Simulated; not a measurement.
# ZrSe2: further runs on a relaxed guess, part 2 of 2

This session takes a relaxed cell of ZrSe2 and sets out to see whether it has a gap, which orbitals make up the states near it and how charge is shared, tighten the relaxation and compute its phonons.

DFT PBE, scalar-relativistic, plane waves, PAW.

## (5) Force constants and dispersion

Input file input.yaml:

```yaml
crystal:
  lattice:
    - [3.798872871, 0.0, 0.0]
    - [-1.8994364355, 3.289920412, 0.0]
    - [0.0, 0.0, 29.992]
  atoms:
    - { symbol: Zr, position: [0.0, 0.0, 0.3000800213] }
    - { symbol: Se, position: [0.6666666667, 0.3333333333, 0.3528362612] }
    - { symbol: Se, position: [0.3333333333, 0.6666666667, 0.2473237814] }
  periodic: [true, true, false]
basis:
  ecutwfc: 420
kpoints:
  mp_grid: { grid: [12, 12, 1] }
hamiltonian:
  xc: pbe
scf:
  occupations: { method: fixed }
output:
  eigenvalues: true
phonons:
  method: dfpt
  eigenvectors: true
  qmesh: [3, 3, 1]
  temperatures: { t_max: 1000, t_step: 100 }
  qpath:
    path:
      - [[0.0, 0.0, 0.0], [0.5, 0.0, 0.0], [0.33333333, 0.33333333, 0.0], [0.0, 0.0, 0.0], [0.0, 0.0, 0.5], [0.5, 0.0, 0.5], [0.33333333, 0.33333333, 0.5], [0.0, 0.0, 0.5]]
      - [[0.5, 0.0, 0.5], [0.5, 0.0, 0.0]]
      - [[0.33333333, 0.33333333, 0.5], [0.33333333, 0.33333333, 0.0]]
    npoints: 8
```

On the command line:

```console
dft run input.yaml --threads 1 --pin off --max-ram 2048MiB --backend cpu --events-out ev --progress --plain --runs-dir out
```

The program printed:

```text
Warning: crystal.symmetry: narrowed to the stabiliser of the run's FFT grids — unitary ops 12 → 6. A phonons.method: dfpt run fills in the rows of the dynamical matrix that it does not solve by its symmetry operations, which is exact only for operations that map its FFT grids onto themselves: filled in by any other, the frequencies could depend on the order in which like atoms are typed, or, by more than the grids' own error, on where the crystal sits among the grids' points. Excluded: 6 operations. The run can therefore solve more perturbations, solve them on more k-points, or both, and cost more. For want of the inversions among the excluded, the run solves 1 more atom at a wavevector off the zone centre, unless another operation that is kept relates them there. What has been solved is averaged at the end over the group as it would stand without this narrowing, so modes that an excluded operation of that group ties stay degenerate at the zone centre, at a listed wavevector and on phonons.qmesh. The frequencies solved at two wavevectors that only an excluded operation relates can part slightly; on phonons.qmesh the dispersion is of the mean of their matrices. The dense grid has 27×27×216 points. For the translation: 6 operations, by (0, 0, 0.60016004) in fractions of the vectors along which the grid is laid, which is no whole number of grid spacings to 0.0001 of a spacing. Where that is a fraction whose denominator has no prime factor over 5 and divides a length that a grid can have (4096 at the most), another basis.ecutrho_ratio of 4 or more, another basis.ecutwfc, or accuracy: high, or medium where the input is at high, can give a grid that fits it (a half needs an even number of points, a quarter a multiple of four); the run can then solve fewer perturbations, or solve them on fewer k-points, but it stands on another grid, and a grid that fits is not thereby better converged. Where it is not, no grid fits. A small offset from such a fraction is changed by typing the atoms to more digits, or about another origin; another origin leaves a centring's translation as it is, and the part of a screw's or a glide's along its axis or plane. phonons.method: fd is no sure way round: it reduces its displacements by the same operations, its group is not narrowed and it draws no notice of that. dft run --dry-run shows the grid and draws this notice; the count of symmetry operations that it prints for the crystal is that of the run's own SCF. More: phonons.method in the input reference, under Limitations
Warning: RAYON_NUM_THREADS=1 ignored (pool sized by the plan → 1); use --threads N
Engine: dft, aarch64-unknown-linux-gnu
Pseudopotentials: kind: paw
Pseudopotential: Zr, paw, valence charge 12, recommended cutoff 420 eV (normal), Zr.paw
Pseudopotential: Se, paw, valence charge 16, recommended cutoff 420 eV (normal), Se.paw
Functional definition: PBE
  parameter kappa = 0.804
  parameter beta = 0.06672455060314922
  exchange = pbe_x(kappa = kappa, mu = beta*pi^2/3)
  correlation = pbe_c(beta = beta)
Crystal: 3 atoms, lattice volume = 374.840 Å³
Basis set: ecut = 420 eV, 7301 PW (Γ), exchange–correlation on 54×54×432 points (8 copies of the dense FFT grid, shifted against one another)
Bands: 27, of which v1, the nominal top of the filled ones, is band 22 counted from 1 (21 counted from 0)
Symmetry: 12 space group operations
k-points: 19 of 144 (irreducible under 6 space group operations, time reversal used)
Non-local potential: Zr, projectors of the file, l = 0: 3, l = 1: 2, l = 2: 2, l = 3: 2
Non-local potential: Se, projectors of the file, l = 0: 2, l = 1: 2, l = 2: 3, l = 3: 1
PAW form: soft (Blöchl's): semilocal exchange-correlation on the pseudo side does not see the compensation charge
PAW one-centre angular grid: Zr, 590 points (default); XC on 64 Gauss nodes
PAW one-centre angular grid: Se, 590 points (default); XC on 64 Gauss nodes
Initial density: superposition of atomic densities (neutral atoms: chi_scale 0, normalization atom), corrected by the library's trained network
Initial wavefunctions: pseudopotential atomic-orbital guess
Functional: x = pbe(κ = 0.804, μ = 0.2195149727645171), c = pbe(β = 0.06672455060314922)
SCF iter   1: F=—  HF=-15126.063555 eV  |F-HF|=—  |Δ(HF+E_count)|=         —  Δρ=6.20e-4  dr2=1.53e-3  ethr=1.77e-3  ⟨swp⟩=6.1  Hψ=2128  notcnv=0  defer=55
preconditioner: auto → Resta (q_TF=auto, 1.909 Å⁻¹)  ε∞=2.0  [insulator: Δε(μ)=0.499 eV  Ē_g=7.750 eV  n_scr=18 (ndim 8)  ℏωp=7.7 eV  f_vac=0.773  ε∞_Penn≈2.0  vacuum switching on, ρ_ref=4.4e-3 e/Å³]
SCF iter   2: F=—  HF=-15126.061565 eV  |F-HF|=—  |Δ(HF+E_count)|=   1.99e-3  Δρ=3.08e-4  dr2=2.44e-4  ethr=3.49e-6  ⟨swp⟩=3.9  Hψ=1468  notcnv=0  defer=56
SCF iter   3: F=—  HF=-15126.062217 eV  |F-HF|=—  |Δ(HF+E_count)|=   6.52e-4  Δρ=1.33e-4  dr2=1.86e-4  ethr=5.55e-7  ⟨swp⟩=3.1  Hψ=855  notcnv=0  defer=56
SCF iter   4: F=—  HF=-15126.062300 eV  |F-HF|=—  |Δ(HF+E_count)|=   8.33e-5  Δρ=5.07e-5  dr2=1.76e-5  ethr=4.23e-7  ⟨swp⟩=2.6  Hψ=664  notcnv=0  defer=56
SCF iter   5: F=—  HF=-15126.062325 eV  |F-HF|=—  |Δ(HF+E_count)|=   2.52e-5  Δρ=1.09e-5  dr2=4.64e-7  ethr=3.99e-8  ⟨swp⟩=3.0  Hψ=770  notcnv=0  defer=56
SCF iter   6: F=—  HF=-15126.062405 eV  |F-HF|=—  |Δ(HF+E_count)|=   7.96e-5  Δρ=2.93e-6  dr2=5.82e-8  ethr=1.05e-9  ⟨swp⟩=3.4  Hψ=1064  notcnv=0  defer=56
SCF iter   7: F=—  HF=-15126.062405 eV  |F-HF|=—  |Δ(HF+E_count)|=   2.47e-7  Δρ=5.25e-7  dr2=1.50e-9  ethr=1.32e-10  ⟨swp⟩=3.6  Hψ=1055  notcnv=0  defer=56
SCF iter   8: F=—  HF=-15126.062405 eV  |F-HF|=—  |Δ(HF+E_count)|=   1.81e-8  Δρ=1.13e-7  dr2=4.64e-11  ethr=3.41e-12  ⟨swp⟩=3.0  Hψ=794  notcnv=0  defer=56
SCF iter   9: F=-15126.062405 eV  HF=-15126.062405 eV  |F-HF|=2.02e-10  |Δ(HF+E_count)|=  2.29e-10  Δρ=2.43e-8  dr2=2.74e-12  ethr=1.00e-12  ⟨swp⟩=21.9  Hψ=4005  notcnv=0
SCF 1 converged in 9 iterations: F = -15126.062405 eV  dr2 = 2.74e-12
NSCF: frozen V_eff on 19 k-points
NSCF: frozen V_eff on 43 k-points
DFPT response loops at q = (0, 0, 0) (fractional): preconditioner auto → none (the input reference at scf.mixing.eps_inf says where Resta's filter doesn't serve); β = 0.50; Broyden in place of MSR1
NSCF: frozen V_eff on 156 k-points
DFPT response loops at q = (0, 0.3333333333333333, 0) (fractional): mixed as the last ones told, above
phonons.qmesh, q = [0.0000, 0.3333, 0.0000]: its response loops start from zero, take more passes and end by a threshold: the memory limit or budget leaves too little room for the subspace of the ground state's own states beside the solves, or none could be made (phonons.method)
```

Run time: 9.8 min. Hardware: 1 thread of Arm Neoverse V2, shared host.

The run hit its time limit, so its numbers aren't used.

## (6) Phonons at the zone centre

Changes to input.yaml since step 5:

```diff
@@ -23,9 +23 @@
   eigenvectors: true
-  qmesh: [3, 3, 1]
-  temperatures: { t_max: 1000, t_step: 100 }
-  qpath:
-    path:
-      - [[0.0, 0.0, 0.0], [0.5, 0.0, 0.0], [0.33333333, 0.33333333, 0.0], [0.0, 0.0, 0.0], [0.0, 0.0, 0.5], [0.5, 0.0, 0.5], [0.33333333, 0.33333333, 0.5], [0.0, 0.0, 0.5]]
-      - [[0.5, 0.0, 0.5], [0.5, 0.0, 0.0]]
-      - [[0.33333333, 0.33333333, 0.5], [0.33333333, 0.33333333, 0.0]]
-    npoints: 8
```

On the command line:

```console
dft run input.yaml --threads 1 --pin off --max-ram 2048MiB --backend cpu --events-out ev --progress --plain --runs-dir out
```

The program printed:

```text
Warning: crystal.symmetry: narrowed to the stabiliser of the run's FFT grids — unitary ops 12 → 6. A phonons.method: dfpt run fills in the rows of the dynamical matrix that it does not solve by its symmetry operations, which is exact only for operations that map its FFT grids onto themselves: filled in by any other, the frequencies could depend on the order in which like atoms are typed, or, by more than the grids' own error, on where the crystal sits among the grids' points. Excluded: 6 operations. The run can therefore solve more perturbations, solve them on more k-points, or both, and cost more. What has been solved is averaged at the end over the group as it would stand without this narrowing, so modes that an excluded operation of that group ties stay degenerate at the zone centre, at a listed wavevector and on phonons.qmesh. The frequencies solved at two wavevectors that only an excluded operation relates can part slightly; on phonons.qmesh the dispersion is of the mean of their matrices. The dense grid has 27×27×216 points. For the translation: 6 operations, by (0, 0, 0.60016004) in fractions of the vectors along which the grid is laid, which is no whole number of grid spacings to 0.0001 of a spacing. Where that is a fraction whose denominator has no prime factor over 5 and divides a length that a grid can have (4096 at the most), another basis.ecutrho_ratio of 4 or more, another basis.ecutwfc, or accuracy: high, or medium where the input is at high, can give a grid that fits it (a half needs an even number of points, a quarter a multiple of four); the run can then solve fewer perturbations, or solve them on fewer k-points, but it stands on another grid, and a grid that fits is not thereby better converged. Where it is not, no grid fits. A small offset from such a fraction is changed by typing the atoms to more digits, or about another origin; another origin leaves a centring's translation as it is, and the part of a screw's or a glide's along its axis or plane. phonons.method: fd is no sure way round: it reduces its displacements by the same operations, its group is not narrowed and it draws no notice of that. dft run --dry-run shows the grid and draws this notice; the count of symmetry operations that it prints for the crystal is that of the run's own SCF. More: phonons.method in the input reference, under Limitations
Warning: RAYON_NUM_THREADS=1 ignored (pool sized by the plan → 1); use --threads N
[... 9 set-up lines as earlier in the session ...]
Crystal: 3 atoms, lattice volume = 374.840 Å³
Basis set: ecut = 420 eV, 7301 PW (Γ), exchange–correlation on 54×54×432 points (8 copies of the dense FFT grid, shifted against one another)
Bands: 27, of which v1, the nominal top of the filled ones, is band 22 counted from 1 (21 counted from 0)
[... 1 set-up line as earlier in the session ...]
k-points: 43 of 144 (irreducible under 2 space group operations, time reversal used)
[... 8 set-up lines as earlier in the session ...]
SCF iter   1: F=—  HF=-15126.064220 eV  |F-HF|=—  |Δ(HF+E_count)|=         —  Δρ=6.20e-4  dr2=1.46e-3  ethr=1.77e-3  ⟨swp⟩=6.2  Hψ=4890  notcnv=0  defer=126
preconditioner: auto → Resta (q_TF=auto, 1.909 Å⁻¹)  ε∞=2.0  [insulator: Δε(μ)=0.499 eV  Ē_g=7.750 eV  n_scr=18 (ndim 8)  ℏωp=7.7 eV  f_vac=0.773  ε∞_Penn≈2.0  vacuum switching on, ρ_ref=4.4e-3 e/Å³]
SCF iter   2: F=—  HF=-15126.061560 eV  |F-HF|=—  |Δ(HF+E_count)|=   2.66e-3  Δρ=3.04e-4  dr2=2.29e-4  ethr=3.31e-6  ⟨swp⟩=3.9  Hψ=3253  notcnv=0  defer=128
SCF iter   3: F=—  HF=-15126.062241 eV  |F-HF|=—  |Δ(HF+E_count)|=   6.81e-4  Δρ=1.05e-4  dr2=1.04e-4  ethr=5.21e-7  ⟨swp⟩=3.2  Hψ=2025  notcnv=0  defer=128
SCF iter   4: F=—  HF=-15126.062316 eV  |F-HF|=—  |Δ(HF+E_count)|=   7.49e-5  Δρ=4.98e-5  dr2=2.33e-5  ethr=2.37e-7  ⟨swp⟩=2.9  Hψ=1580  notcnv=0  defer=128
SCF iter   5: F=—  HF=-15126.062324 eV  |F-HF|=—  |Δ(HF+E_count)|=   8.33e-6  Δρ=1.14e-5  dr2=7.83e-7  ethr=5.29e-8  ⟨swp⟩=2.9  Hψ=1665  notcnv=0  defer=126
SCF iter   6: F=—  HF=-15126.062405 eV  |F-HF|=—  |Δ(HF+E_count)|=   8.01e-5  Δρ=2.95e-6  dr2=8.57e-8  ethr=1.78e-9  ⟨swp⟩=3.0  Hψ=2054  notcnv=0  defer=126
SCF iter   7: F=—  HF=-15126.062405 eV  |F-HF|=—  |Δ(HF+E_count)|=   2.39e-7  Δρ=4.48e-7  dr2=9.25e-10  ethr=1.95e-10  ⟨swp⟩=3.1  Hψ=1891  notcnv=0  defer=124
SCF iter   8: F=—  HF=-15126.062405 eV  |F-HF|=—  |Δ(HF+E_count)|=   1.81e-8  Δρ=8.59e-8  dr2=2.49e-11  ethr=1.00e-12  ⟨swp⟩=24.1  Hψ=10403  notcnv=0
SCF iter   9: F=-15126.062405 eV  HF=-15126.062405 eV  |F-HF|=4.15e-10  |Δ(HF+E_count)|=  1.22e-10  Δρ=3.03e-8  dr2=3.12e-12  ethr=1.00e-12  ⟨swp⟩=7.2  Hψ=5666  notcnv=0
SCF 1 converged in 9 iterations: F = -15126.062405 eV  dr2 = 3.12e-12
DFPT response loops at Γ: preconditioner auto → none (the input reference at scf.mixing.eps_inf says where Resta's filter doesn't serve); β = 0.50; Broyden in place of MSR1
the run's response loops start from zero, take more passes and end by a threshold: the memory limit or budget leaves too little room for the subspace of the ground state's own states beside the solves, or none could be made (phonons.method)
```

Wall time 3.3 min (1 thread of Arm Neoverse V2, shared host).

Time ran out before the run ended; nothing from it is used below.

## (7) Summary of results

The summary covers parts 1 to 2.

```
     quantity                          value
          gap  0.50 eV, indirect on the path
Bader charges           Zr +1.92, Se -0.96 e
```

**Reading.** The gap is 0.50 eV, with the valence top at Γ and the conduction bottom at M on the path. Of the projected weight, the top eV of the valence band is Se 4p (91 %), and the lowest eV of the conduction band Zr 4d (79 %). Bader charges of up to 1.9 e point to polar bonding.
